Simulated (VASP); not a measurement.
# WS2 in VASP: single point with PBEsol+D3(BJ)

Aim: the single point of WS2 with PBEsol+D3(BJ).

Everything below comes from runs of VASP 6.6.1. Logs are shortened: lines on timing, memory, paths and dates and some standing lists are left out, and cuts for length are marked.

### 1 The slab as given

The cell holds a slab with vacuum, 3 atoms: a = 3.124 Å, b = 3.124 Å, c = 27.435 Å, α = 90.00°, β = 90.00°, γ = 120.00°.

The cell was built by a generator and needn't be a form met in nature.

### 2 Single point, PBEsol+D3(BJ)

File INCAR:

```
  PREC = Accurate
  ENCUT = 520
  EDIFF = 1E-7
  ISMEAR = 0
  SIGMA = 0.04
  LREAL = False
  LASPH = True
  NELM = 100
  ALGO = Normal
  ISIF = 2
  LWAVE = False
  LCHARG = True
  LDIPOL = True
  IDIPOL = 3
  DIPOL = 0.5 0.5 0.676
  GGA = PS
  IVDW = 12
  LELF = True
  LVHAR = True
  LVACPOTAV = True
  NBANDS = 20
```

File KPOINTS:

```
regular mesh
0
Gamma
  12 12 1
```

File POSCAR:

```
WS2
1.0
    3.1236330269      0.0000000000      0.0000000000
   -1.5618165135      2.7051455534      0.0000000000
    0.0000000000      0.0000000000     27.4354155915
S W
2 1
Direct
    0.6666666667      0.3333333333      0.6176666098
    0.6666666667      0.3333333333      0.7334612600
    0.0000000000      1.0000000000      0.6763158037
```

Potentials or basis: VASP PAW PBE potentials, release 64 (S, W_sv).

Run with:

```bash
> cat potpaw_PBE.64/S/POTCAR potpaw_PBE.64/W_sv/POTCAR > POTCAR
> mpirun -np 1 vasp_std > vasp.out
```

OUTCAR:

```text
PREC = Accurate
   ENCUT = 520
   EDIFF = 1E-7
   ISMEAR = 0
   LREAL = False
   LASPH = True
   NELM = 100
   ISIF = 2
   GGA = PS
   IVDW = 12
 IVDW          = 12

 ion  position               nearest neighbor table
   1  0.667  0.333  0.618-   3 2.42   3 2.42   3 2.42
   2  0.667  0.333  0.733-   3 2.39   3 2.39   3 2.39
   3  0.000  0.000  0.676-   2 2.39   2 2.39   2 2.39   1 2.42   1 2.42   1 2.42

  LATTYP: Found a hexagonal cell.
 ALAT       =     3.1236330269
 C/A-ratio  =     8.7831750258

  Lattice vectors:

 A1 = (   3.1236330269,   0.0000000000,   0.0000000000)
 A2 = (  -1.5618165135,   2.7051455534,   0.0000000000)
 A3 = (   0.0000000000,   0.0000000000,  27.4354155915)

Analysis of symmetry for initial positions (statically):
=====================================================================
 Subroutine PRICEL returns:
 Original cell was already a primitive cell.

 Routine SETGRP: Setting up the symmetry group for a
 hexagonal supercell.

 Subroutine GETGRP returns: Found  6 space group operations
 (whereof  6 operations were pure point group operations)
 out of a pool of 24 trial point group operations.

The static configuration has the point symmetry C_3v.

Analysis of symmetry for dynamics (positions and initial velocities):
=====================================================================
 Subroutine PRICEL returns:
 Original cell was already a primitive cell.

 Routine SETGRP: Setting up the symmetry group for a
 hexagonal supercell.

 Subroutine GETGRP returns: Found  6 space group operations
 (whereof  6 operations were pure point group operations)
 out of a pool of 24 trial point group operations.

The dynamic configuration has the point symmetry C_3v.

 Subroutine INISYM returns: Found  6 space group operations
 (whereof  6 operations are pure point group operations),
 and found     1 'primitive' translations

----------------------------------------------------------------------------------------

                                     Primitive cell

  volume of cell :     231.8260

  direct lattice vectors                    reciprocal lattice vectors
     3.123633027  0.000000000  0.000000000     0.320140039  0.184832938  0.000000000
    -1.561816513  2.705145553  0.000000000     0.000000000  0.369665876  0.000000000
     0.000000000  0.000000000 27.435415591     0.000000000  0.000000000  0.036449238

  length of vectors
     3.123633027  3.123633027 27.435415591     0.369665876  0.369665876  0.036449238

  position of ions in fractional coordinates (direct lattice)
     0.666666667  0.333333333  0.617666610
     0.666666667  0.333333333  0.733461260
     0.000000000  0.000000000  0.676315804

  ion indices of the primitive-cell ions
   primitive index   ion index
                 1           1
                 2           2
                 3           3

----------------------------------------------------------------------------------------

 KPOINTS: regular mesh

Automatic generation of k-mesh.
 Grid dimensions read from file:
 generate k-points for:   12   12    1

 Generating k-lattice:

  Cartesian coordinates                     Fractional coordinates (reciprocal lattice)
     0.026678337  0.015402745  0.000000000     0.083333333  0.000000000  0.000000000
     0.000000000  0.030805490  0.000000000     0.000000000  0.083333333  0.000000000
     0.000000000  0.000000000  0.036449238     0.000000000  0.000000000  1.000000000

  Length of vectors
     0.030805490  0.030805490  0.036449238

  Shift w.r.t. Gamma in fractional coordinates (k-lattice)
     0.000000000  0.000000000  0.000000000

 Subroutine IBZKPT returns following result:
 ===========================================

 Found     19 irreducible k-points:

 Following reciprocal coordinates:
            Coordinates               Weight
  0.000000  0.000000  0.000000      1.000000
  0.083333  0.000000  0.000000      6.000000
  0.166667  0.000000  0.000000      6.000000
  0.250000  0.000000  0.000000      6.000000
  0.333333  0.000000  0.000000      6.000000
  0.416667  0.000000  0.000000      6.000000
[... 11 lines left out ...]
  0.333333  0.250000  0.000000     12.000000
  0.333333  0.333333  0.000000      2.000000
   k-points           NKPTS =     19   k-points in BZ     NKDIM =     19   number of bands    NBANDS=     20
   number of dos      NEDOS =    301   number of ions     NIONS =      3
   total plane-waves  NPLWV = 120960
   dimension x,y,z NGX =    24 NGY =   24 NGZ =  210
   dimension x,y,z NGXF=    48 NGYF=   48 NGZF=  420
   ions per type =               2   1
   NGX,Y,Z   is equivalent  to a cutoff of  12.77, 12.77, 12.73 a.u.
   NGXF,Y,Z  is equivalent  to a cutoff of  25.55, 25.55, 25.45 a.u.
 SYSTEM =  unknown system
   PREC   = accura    normal or accurate (medium, high low for compatibility)
   ISTART =      0    job   : 0-new  1-cont  2-samecut
   ICHARG =      2    charge: 1-file 2-atom 10-const
   ISPIN  =      1    spin polarized calculation?
   LNONCOLLINEAR =      F non collinear calculations
   LSORBIT =      F    spin-orbit coupling
   LASPH  =      T    aspherical Exc in radial PAW
   ENCUT  =  520.0 eV  38.22 Ry    6.18 a.u.   5.81  5.81 51.01*2*pi/ulx,y,z
   NELM   =    100;   NELMIN=  2; NELMDL= -5     # of ELM steps
   EDIFF  = 0.1E-06   stopping-criterion for ELM
   LREAL  =      F    real-space projection
   EDIFFG = 0.1E-05   stopping-criterion for IOM
   NSW    =      0    number of steps for IOM
   IBRION =     -1    ionic relax: 0-MD 1-quasi-New 2-CG
   NFREE  =      0    steps in history (QN), initial steepest desc. (CG)
   ISIF   =      2    stress and relaxation
   ISYM   =      2    0-nonsym 1-usesym 2-fastsym
   POTIM  = 0.5000    time-step for ionic-motion
   TEBEG  =    0.0;   TEEND  =   0.0 temperature during run
   PSTRESS=    0.0 pullay stress
   NELECT =      26.0000    total number of electrons
   NUPDOWN=      -1.0000    fix difference up-down
   EMIN   =  10.00;   EMAX   =-10.00  energy-range for DOS
   EFERMI =   0.00;   METHOD = LEGACY
   ISMEAR =     0;   SIGMA  =   0.04  broadening in eV -4-tet -1-fermi 0-gaus
   EFERMI_NEDOS =   21; number of points for ismear=-14 and -15
   IALGO  =     38    algorithm
   IMIX   =      4    mixing-type and parameters
     AMIX     =   0.40;   BMIX     =  1.00
     AMIX_MAG =   1.60;   BMIX_MAG =  1.00
  volume/ion in A,a.u.               =      77.28       521.48
  Fermi-wavevector in a.u.,A,eV,Ry     =   0.789487  1.491915  8.480381  0.623290
  Thomas-Fermi vector in A             =   1.894639
   LORBIT       =      0    0 simple, 1 ext, 2 COOP (PROOUT), +10 PAW based schemes
   GGA     = PS    functional components
   LHFCALC =     F    Hartree Fock is set to
   AEXX    =    0.0000 exact exchange contribution
   IVDW    =    12    specifies the selected vdW correction
   LEPSILON=     F    determine dielectric tensor
   LRPA    =     F    only Hartree local field effects (RPA)
 non-spin polarized calculation
 Gauss-broadening in eV      SIGMA  =   0.04
  energy-cutoff  :      520.00
  volume of cell :      231.83
 maximum number of plane-waves:      6290
 NGX is ok and might be reduce to    24
   NGX = 11   NGY = 11   NGZ =103

 dipolmoment           0.000000      0.000000     -0.000973 electrons x Angstroem

 number of electron      25.9999997 magnetization

 dipolmoment           0.000000      0.000000      0.001020 electrons x Angstroem

 Free energy of the ion-electron system (eV)
  ---------------------------------------------------
  ext. energy  EPLUGINS =         0.00000000
  ---------------------------------------------------
  free energy    TOTEN  =       -25.23257463 eV

  energy without entropy =      -25.23257463  energy(sigma->0) =      -25.23257463

 E-fermi :  -2.6437     XC(G=0):  -2.8834

 val. band max:       -2.8079309366   @ k =   0.3333   0.3333   0.0000
 cond. band min:      -0.8863021880   @ k =   0.1667   0.1667   0.0000
 fundamental gap:      1.9216287487
 Fermi energy:        -2.6436614295

 k-point     1 :       0.0000    0.0000    0.0000
  band No.  band energies     occupation
      1     -76.7129      2.00000
      2     -41.0027      2.00000
      3     -40.7778      2.00000
      4     -40.7778      2.00000
      5     -17.7268      2.00000
      6     -16.0948      2.00000
[... 12 lines left out ...]
     19       2.5507      0.00000
     20       2.8724      0.00000

 k-point     2 :       0.0833    0.0000    0.0000
  band No.  band energies     occupation
      1     -76.7114      2.00000
      2     -40.9977      2.00000
      3     -40.8058      2.00000
      4     -40.7843      2.00000
      5     -17.6032      2.00000
      6     -16.0463      2.00000
[... 12 lines left out ...]
     19       2.6957      0.00000
     20       3.0962      0.00000

 k-point     3 :       0.1667    0.0000    0.0000
  band No.  band energies     occupation
      1     -76.7074      2.00000
      2     -40.9839      2.00000
      3     -40.8813      2.00000
      4     -40.8019      2.00000
      5     -17.2505      2.00000
      6     -15.9081      2.00000
[... 12 lines left out ...]
     19       3.1153      0.00000
     20       3.5467      0.00000

 k-point     4 :       0.2500    0.0000    0.0000
  band No.  band energies     occupation
      1     -76.7019      2.00000
      2     -40.9832      2.00000
      3     -40.9649      2.00000
      4     -40.8258      2.00000
      5     -16.7235      2.00000
      6     -15.7035      2.00000
[... 314 lines left out ...]
 k-point    18 :       0.3333    0.2500    0.0000
  band No.  band energies     occupation
      1     -76.6889      2.00000
      2     -41.1119      2.00000
      3     -40.9913      2.00000
      4     -40.9202      2.00000
      5     -15.1632      2.00000
      6     -15.0410      2.00000
[... 12 lines left out ...]
     19       5.0303      0.00000
     20       6.3710      0.00000

 k-point    19 :       0.3333    0.3333    0.0000
  band No.  band energies     occupation
      1     -76.6882      2.00000
      2     -41.0789      2.00000
      3     -41.0413      2.00000
      4     -40.9176      2.00000
      5     -15.0791      2.00000
      6     -14.9681      2.00000
[... 12 lines left out ...]
     19       4.4542      0.00000
     20       6.5499      0.00000

------------------------ aborting loop because EDIFF is reached ----------------------------------------

 Edisp (eV)   -0.75497

 E8    (eV) :    -0.5089

  FORCE on cell =-STRESS in cart. coord.  units (eV):
  Direction    XX          YY          ZZ          XY          YZ          ZX
  --------------------------------------------------------------------------------------
  -------------------------------------------------------------------------------------
  Total      -0.31673    -0.31673    -0.97547     0.00000     0.00000     0.00000
  in kB      -2.18897    -2.18897    -6.74157     0.00000     0.00000     0.00000
  external pressure =       -3.71 kB  Pullay stress =        0.00 kB

 VOLUME and BASIS-vectors are now :
 -----------------------------------------------------------------------------
  energy-cutoff  :      520.00
  volume of cell :      231.83
      direct lattice vectors                 reciprocal lattice vectors
     3.123633027  0.000000000  0.000000000     0.320140039  0.184832938  0.000000000
    -1.561816513  2.705145553  0.000000000     0.000000000  0.369665876  0.000000000
     0.000000000  0.000000000 27.435415591     0.000000000  0.000000000  0.036449238

 POSITION                                       TOTAL-FORCE (eV/Angst)
 -----------------------------------------------------------------------------------
      1.56182      0.90172     16.94594         0.000000     -0.000000      0.634459
      1.56182      0.90172     20.12281        -0.000000      0.000000      0.047574
      0.00000      0.00000     18.55501        -0.000000      0.000000     -0.682034
 -----------------------------------------------------------------------------------
    total drift:                               -0.000000      0.000000     -0.000218

  FREE ENERGIE OF THE ION-ELECTRON SYSTEM (eV)
  ---------------------------------------------------
  free  energy   TOTEN  =       -25.9875463381 eV

  energy  without entropy=      -25.9875463381  energy(sigma->0) =      -25.98754634

 vacuum level on the upper side and lower side of the slab         2.860         2.838
```

Wall time 2.1 min (1 thread of Intel Xeon Platinum 8259CL at 2.50GHz (Skylake/Cascade Lake), shared host); peak memory 0.38 GiB.

What came out:

| Quantity | Value |
| --- | --- |
| Free energy | -25.9875 eV |
| Largest force | 0.682 eV/Å |
| Band gap on the k mesh | 1.92 eV, indirect (least direct gap 2.08 eV) |
| Dispersion energy per atom | -0.252 eV |
| Ionisation potential of the upper face | 5.67 eV |

Forces in eV/Å, atoms in the order of the input:
```
S    0.000  0.000  0.634
S    0.000  0.000  0.048
W    0.000  0.000 -0.682
```

Caveat: the PAW data sets were made with another functional, which shifts forces and pressure a little; spin-orbit coupling is left out, which moves the levels of the heavy elements.
